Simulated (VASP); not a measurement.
Input of a VASP 6.6.1 run:

POSCAR

```
BiTeI
1.0
    4.3392000000      0.0000000000      0.0000000000
   -2.1696000000      3.7578574000      0.0000000000
    0.0000000000      0.0000000000      6.8540000000
Bi Te I
1 1 1
Direct
    0.9999999000      0.9999999000      0.9199513000
    0.6666666000      0.3333333000      0.6663904000
    0.3333333000      0.6666666000      0.2329583000
```

File INCAR.step1:

```
SYSTEM = BiTeI
ALGO = Normal
EDIFF = 1E-5
ENCUT = 400
GGA = PE
GGA_COMPAT = .FALSE.
ISIF = 2
ISMEAR = 0
LASPH = .TRUE.
LCHARG = .FALSE.
LORBIT = 11
LREAL = .FALSE.
LSORBIT = .TRUE.
LWAVE = .TRUE.
MAGMOM = 0 0 0 0 0 0 0 0 0
NBANDS = 41
NELM = 100
PREC = Accurate
SIGMA = 0.01
```

Contents of INCAR.step2:

```
SYSTEM = BiTeI
ALGO = Normal
EDIFF = 1E-6
ENCUT = 400
GGA = PE
GGA_COMPAT = .FALSE.
HFSCREEN = 0.2
ISIF = 2
ISMEAR = 0
ISTART = 1
LASPH = .TRUE.
LCHARG = .FALSE.
LHFCALC = .TRUE.
LORBIT = 11
LREAL = .FALSE.
LSORBIT = .TRUE.
LWAVE = .FALSE.
MAGMOM = 0 0 0 0 0 0 0 0 0
NBANDS = 41
NELM = 100
PREC = Accurate
PRECFOCK = Normal
SIGMA = 0.01
```

KPOINTS

```
k-points
0
G
  4 4 2
  0 0 0
```

Potentials or basis: VASP PAW PBE potentials, release 64 (Bi_d, Te, I).

Launch:

```sh
$ cat potpaw_PBE.64/Bi_d/POTCAR potpaw_PBE.64/Te/POTCAR potpaw_PBE.64/I/POTCAR > POTCAR
$ cp INCAR.step1 INCAR
$ mpirun -np 1 vasp_ncl > vasp.out
$ cp INCAR.step2 INCAR
$ mpirun -np 1 vasp_ncl > vasp.out
```

Task: Estimate the pressure.

Result: 0.3 GPa.

Task: What does it give for the net moment?

Result: 0.00 μB per cell.

Task: Predict the largest force.

Result: 0.452 eV/Å.

Moments on the atoms (μB; x, y, z):
```
Bi  0.00 0.00 0.00
Te  0.00 0.00 0.00
I   0.00 0.00 0.00
```

Caveat: the k mesh is coarse (spacing up to 0.46 Å⁻¹), so the values aren't converged, least of all with exact exchange; the PAW data sets were made with another functional, which shifts forces and pressure a little; this functional lacks dispersion, which binds the layers, so the pressure and a relaxed spacing across them are unreliable.

Timing: the HSE06 single point with spin-orbit coupling behind this (3 atoms in its input) took 63 min of wall time on one MPI rank of AMD EPYC 9R45 (Zen 5). The host was shared with other jobs, which can slow a run.
